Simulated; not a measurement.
An input:

```yaml
crystal:
  lattice:
    - [3.3363744272, 0.0, 0.0]
    - [-1.6681872136, 2.8893850105, 0.0]
    - [0.0, 0.0, 5.2772011254]
  atoms:
    - { symbol: Sc, position: [0.3333333333, 0.6666666667, 0.25], spin: 0.249, spin_axis: [0, 0, 1] }
    - { symbol: Sc, position: [0.6666666667, 0.3333333333, 0.75], spin: 0.249, spin_axis: [0, 0, 1] }
hamiltonian:
  xc: revpbe
  pseudopotentials:
    kind: paw_fr
    paw:
      Sc: "pseudopotentials/Sc.paw"
basis:
  ecutwfc: 420
  fft_grid_basis: typed
kpoints:
  mp_grid: { grid: [11, 11, 6], shift: [0, 0, 0] }
magnetization:
  noncollinear: true
  spin_orbit: true
scf:
  occupations: { method: fermi_dirac, width: 0.05 }
```

Terminal output

```
Engine: dft, aarch64-unknown-linux-gnu
Pseudopotentials: kind: paw_fr
Pseudopotential: Sc, paw_fr, valence charge 11, recommended cutoff 420 eV (normal) 
Functional definition: revPBE
  parameter kappa = 1.245
  parameter beta = 0.06672455060314922
  exchange = pbe_x(kappa = kappa, mu = beta*pi^2/3)
  correlation = pbe_c(beta = beta)
Crystal: 2 atoms, lattice volume = 50.873 Å³
Basis set: ecut = 420 eV, 989 PW (Γ)
Bands: 30, of which v1, the nominal top of the filled ones, is band 22 counted from 1 (21 counted from 0)
Symmetry: 12 space group operations + 12 with time reversal
Magnetic group: BNS 194.270 (UNI 1500), of the structure as read, at distance tolerance 3.7e-5 Å
k-points: 64 of 726 (time reversal used)
Projection manifold: j_resolved (fully-relativistic pseudo-atomic orbitals)
Non-local potential: Sc, projectors of the file, l = 0: 3, l = 1: 4, l = 2: 6, l = 3: 2
PAW form: soft (Blöchl's): semilocal exchange-correlation on the pseudo side does not see the compensation charge
PAW frozen core: Sc, regenerated for the run's functional, and the local potential with it (the file was generated under x = pbe(κ = 0.804, μ = 0.2195149727645171), c = pbe(β = 0.06672455060314922))
PAW one-centre angular grid: Sc, 590 points (default); XC on 181 of its mesh's 2593 points in the sphere
Initial density: superposition of atomic densities (chi_scale 0.1, normalization cell)
Starting moments: Σ|m| = 0.498 μB on 2 of 2 sites
Initial wavefunctions: pseudopotential atomic-orbital guess
Functional: x = revpbe(κ = 1.245, μ = 0.2195149727645171), c = pbe(β = 0.06672455060314922)
iter 1 solved again at ethr=1.57e-3 eV; its pass at ethr=3.10e-3 eV (dr2=3.45e-1 eV) is discarded
SCF iter   1: F=—  HF=-4278.031465 eV  |F-HF|=—  |Δ(HF+E_count)|=         —  Δρ=2.24e-2  dr2=3.62e-1  dr2_m=3.98e-2  ethr=1.57e-3  |M|=2.75e-1 ∫|m|=2.75e-1 μB  |m|>n=0.0e0 m-floor=0.0e0 τ_xc=2.3e-16 mc-row=0.0e0  β_m=0.30  ⟨swp⟩=1.0  Hψ=11557  notcnv=0
SCF iter   2: F=—  HF=-4277.982338 eV  |F-HF|=—  |Δ(HF+E_count)|=   4.91e-2  Δρ=1.56e-2  dr2=1.80e-1  dr2_m=2.07e-2  ethr=1.57e-3  |M|=2.74e-1 ∫|m|=2.74e-1 μB  |m|>n=0.0e0 m-floor=0.0e0 τ_xc=3.4e-6 mc-row=0.0e0  β_m=0.30  ⟨swp⟩=2.0  Hψ=2354  notcnv=0
SCF iter   3: F=—  HF=-4277.945797 eV  |F-HF|=—  |Δ(HF+E_count)|=   3.65e-2  Δρ=9.38e-3  dr2=8.83e-3  dr2_m=1.03e-2  ethr=8.17e-4  |M|=2.68e-1 ∫|m|=2.68e-1 μB  |m|>n=0.0e0 m-floor=0.0e0 τ_xc=6.0e-6 mc-row=0.0e0  β_m=0.30  ⟨swp⟩=3.2  Hψ=3820  notcnv=0
SCF iter   4: F=—  HF=-4277.949132 eV  |F-HF|=—  |Δ(HF+E_count)|=   3.33e-3  Δρ=7.00e-3  dr2=4.68e-4  dr2_m=5.72e-3  ethr=4.01e-5  |M|=2.61e-1 ∫|m|=2.61e-1 μB  |m|>n=0.0e0 m-floor=0.0e0 τ_xc=8.0e-6 mc-row=0.0e0  β_m=0.30  ⟨swp⟩=2.1  Hψ=3834  notcnv=0  defer=8
SCF iter   5: F=—  HF=-4277.950388 eV  |F-HF|=—  |Δ(HF+E_count)|=   1.26e-3  Δρ=5.17e-3  dr2=8.74e-6  dr2_m=3.12e-3  ethr=2.13e-6  |M|=2.57e-1 ∫|m|=2.57e-1 μB  |m|>n=0.0e0 m-floor=0.0e0 τ_xc=9.6e-6 mc-row=0.0e0  β_m=0.30  ⟨swp⟩=3.1  Hψ=3316  notcnv=0  defer=7
...
SCF iter  15: F=-4277.953517 eV  HF=-4277.953517 eV  |F-HF|=2.50e-8  |Δ(HF+E_count)|=   7.84e-4  Δρ=7.77e-4  dr2=3.16e-4  dr2_m=6.71e-5  ethr=9.55e-11  |M|=6.39e-1 ∫|m|=6.40e-1 μB  |m|>n=0.0e0 m-floor=0.0e0 τ_xc=1.2e-4 mc-row=0.0e0  β_m=0.74  ⟨swp⟩=5.0  Hψ=6224  notcnv=0  defer=7
SCF iter  16: F=-4277.953554 eV  HF=-4277.953528 eV  |F-HF|=2.59e-5  |Δ(HF+E_count)|=   1.06e-5  Δρ=7.94e-4  dr2=3.02e-4  dr2_m=7.35e-5  ethr=9.55e-11  |M|=9.46e-1 ∫|m|=9.46e-1 μB  |m|>n=0.0e0 m-floor=0.0e0 τ_xc=2.5e-4 mc-row=0.0e0  β_m=0.60  ⟨swp⟩=5.6  Hψ=7071  notcnv=0  defer=15
SCF iter  17: F=-4277.954046 eV  HF=-4277.954059 eV  |F-HF|=1.38e-5  |Δ(HF+E_count)|=   5.32e-4  Δρ=3.19e-4  dr2=6.20e-5  dr2_m=1.56e-6  ethr=9.55e-11  |M|=8.12e-1 ∫|m|=8.12e-1 μB  |m|>n=0.0e0 m-floor=0.0e0 τ_xc=1.8e-4 mc-row=0.0e0  β_m=0.66  ⟨swp⟩=5.2  Hψ=5982  notcnv=0  defer=14
SCF iter  18: F=-4277.954039 eV  HF=-4277.954052 eV  |F-HF|=1.26e-5  |Δ(HF+E_count)|=   7.72e-6  Δρ=3.32e-4  dr2=6.90e-5  dr2_m=3.45e-6  ethr=9.55e-11  |M|=8.37e-1 ∫|m|=8.37e-1 μB  |m|>n=0.0e0 m-floor=0.0e0 τ_xc=1.9e-4 mc-row=0.0e0  β_m=0.66  ⟨swp⟩=4.3  Hψ=5641  notcnv=0  defer=14  recentre
SCF iter  19: F=-4277.954039 eV  HF=-4277.954032 eV  |F-HF|=7.16e-6  |Δ(HF+E_count)|=   2.01e-5  Δρ=1.73e-4  dr2=3.02e-6  dr2_m=3.49e-6  ethr=9.55e-11  |M|=8.45e-1 ∫|m|=8.45e-1 μB  |m|>n=0.0e0 m-floor=0.0e0 τ_xc=2.0e-4 mc-row=0.0e0  β_m=0.66  ⟨swp⟩=3.2  Hψ=4945  notcnv=0  defer=15  recentre
SCF iter  20: F=-4277.954051 eV  HF=-4277.954050 eV  |F-HF|=7.58e-7  |Δ(HF+E_count)|=   1.90e-5  Δρ=5.16e-5  dr2=1.42e-7  dr2_m=3.11e-7  ethr=9.55e-11  |M|=8.07e-1 ∫|m|=8.07e-1 μB  |m|>n=0.0e0 m-floor=0.0e0 τ_xc=1.8e-4 mc-row=0.0e0  β_m=0.64  ⟨swp⟩=4.0  Hψ=5161  notcnv=0  defer=15
SCF iter  21: F=-4277.954054 eV  HF=-4277.954054 eV  |F-HF|=2.21e-7  |Δ(HF+E_count)|=   3.65e-6  Δρ=2.64e-5  dr2=3.71e-8  dr2_m=8.11e-8  ethr=9.55e-11  |M|=8.13e-1 ∫|m|=8.13e-1 μB  |m|>n=0.0e0 m-floor=0.0e0 τ_xc=1.8e-4 mc-row=0.0e0  β_m=0.69  ⟨swp⟩=3.5  Hψ=5104  notcnv=0
SCF iter  22: F=-4277.954055 eV  HF=-4277.954055 eV  |F-HF|=3.25e-8  |Δ(HF+E_count)|=   1.20e-6  Δρ=9.00e-6  dr2=1.85e-9  dr2_m=9.44e-9  ethr=9.55e-11  |M|=8.17e-1 ∫|m|=8.18e-1 μB  |m|>n=0.0e0 m-floor=0.0e0 τ_xc=1.9e-4 mc-row=0.0e0  β_m=0.84  ⟨swp⟩=3.1  Hψ=4660  notcnv=0
SCF iter  23: F=-4277.954055 eV  HF=-4277.954055 eV  |F-HF|=1.32e-9  |Δ(HF+E_count)|=   1.53e-7  Δρ=1.73e-6  dr2=5.83e-11  dr2_m=3.49e-10  ethr=8.41e-12  |M|=8.20e-1 ∫|m|=8.20e-1 μB  |m|>n=0.0e0 m-floor=0.0e0 τ_xc=1.9e-4 mc-row=0.0e0  β_m=0.92  ⟨swp⟩=3.8  Hψ=5238  notcnv=0
SCF iter  24: F=-4277.954055 eV  HF=-4277.954055 eV  |F-HF|=9.19e-11  |Δ(HF+E_count)|=   2.96e-9  Δρ=4.40e-7  dr2=2.67e-12  dr2_m=2.25e-11  ethr=1.00e-12  |M|=8.20e-1 ∫|m|=8.20e-1 μB  |m|>n=0.0e0 m-floor=0.0e0 τ_xc=1.9e-4 mc-row=0.0e0  ⟨swp⟩=3.0  Hψ=3976  notcnv=0
at 7 of the mixer's solves, the last at iteration 17, it left a direction of its history that read negative out of its fit and stepped the other way along it
SCF 1 converged in 24 iterations: F = -4277.954055 eV  dr2 = 2.67e-12
SCF converged after 24 iterations
Magnetization: |M| = 0.8196 μB,  M = (-0.0000, +0.0000, +0.8196) μB
Absolute magnetization: 0.8197 μB (∫|m|, with the PAW one-centre terms)
  site 0: m = (-0.0000, +0.0000, +0.2629) μB, |m| = 0.2629 μB  (R = 1.35 Å)
  site 1: m = (-0.0000, +0.0000, +0.2629) μB, |m| = 0.2629 μB  (R = 1.35 Å)
Free energy (F): -4277.954055 eV
Harris-Foulkes:  -4277.954055 eV  (|F-HF|=9.19e-11)
Internal energy: -4277.924194 eV  (E = F + TS)
E sigma→0 (E₀):  -4277.939125 eV
Entropy (-TS):   -0.029861 eV (-14.931 meV/atom)
Fermi energy:    8.997757 eV
--- Per-component energies (eV) ---
  E_band       = -346.007653
  E_kinetic    = 519.767890
  E_local      = -1710.763901  (includes V_loc(G=0)·N_el)
  E_nonlocal   = 164.614355
  E_hartree    = 584.336615
  E_xc         = -208.321889
  E_vxc        = -257.194608  (∫ρ·V_xc dr)
  E_paw        = -1916.643199  (= ΣΔE_a)
  E_vpaw       = -231.104612  (= ΣTr[D̂ρ^β])
  E_aug_tail   = 0.000022  (compensation charges beyond the density's cutoff)
  E_ewald      = -1710.838326
  E_core_change = -0.075762  (= ΣΔE_core)
  E_smearing   = -0.029861  (= −TS)
  E_closure    = 0.000000  (closes the sum)
  Σ components = -4277.954055   (vs F -4277.954055, Δ=0.00e0)
```

Run time: the run behind this (2 atoms in its input) needed 22 s (wall time) on 4 threads (processor not recorded). The program was a development build.
